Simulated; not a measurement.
The guess for Si was made by a generator: 4-connected net of one element (P4_2/m, No. 84). The dimensions are guesses.

```cif
data_structure
_symmetry_space_group_name_H-M 'P 1'
_symmetry_Int_Tables_number 1
_cell_length_a 3.8143
_cell_length_b 3.8143
_cell_length_c 6.1035
_cell_angle_alpha 90.000
_cell_angle_beta 90.000
_cell_angle_gamma 90.000
_cell_volume 88.80
loop_
_atom_site_label
_atom_site_type_symbol
_atom_site_fract_x
_atom_site_fract_y
_atom_site_fract_z
_atom_site_occupancy
Si1 Si 0.00000 0.00000 0.25000 1
Si2 Si 0.00000 0.00000 0.75000 1
Si3 Si 0.65668 0.23682 0.50000 1
Si4 Si 0.34332 0.76318 0.50000 1
Si5 Si 0.76318 0.65668 0.00000 1
Si6 Si 0.23682 0.34332 0.00000 1
```

Level of theory: DFT PBE, scalar-relativistic, plane waves, PAW. Cutoff 420 eV, Gaussian smearing, Γ-centred meshes. Cell and atoms relax first on a coarse mesh and then on a converged one. In between, the cell is made exact in the group found at 0.06 Å. The steps can't lower the symmetry of their start. No spin polarisation.

A guess keeps its type if space group and coordination stay and the shape of the cell changes little (axis ratios within about 15 %, angles within 6°); the volume may change.

Q: Does it keep its structure type, or change into something else?

A: It keeps its type. The symmetry stays P4_2/m (No. 84). The volume per atom grows by 22.2 %, from 14.8 to 18.1 Å³. The shortest distance goes from 2.17 Å (Si–Si) to 2.38 Å (Si–Si). The ratio c/a of the conventional cell changes by a factor of 1.10. Counting neighbours within 15 % of an atom's shortest distance, the start has Si 4 and the end Si 4.

The last run used a 10×10×6 mesh (in the run's order of axes) for its 6-atom cell and Gaussian smearing of 0.01 eV. A structure relaxed within its symmetry needn't be a true minimum.

Wall-clock times with 6 atoms in the input, where recorded: PBE single point, 6.8 s; PBE cell relaxation (2 runs), 6 to 31 s each. They ran on one thread of AMD EPYC 9R14 (Zen 4). Launch command: `dft run input.yaml --threads 1 --pin off --max-ram 2560MiB --backend cpu --events-out ev --progress --plain --runs-dir out`. This isn't a like-for-like benchmark. The hosts were shared with other jobs. The program was a development build.
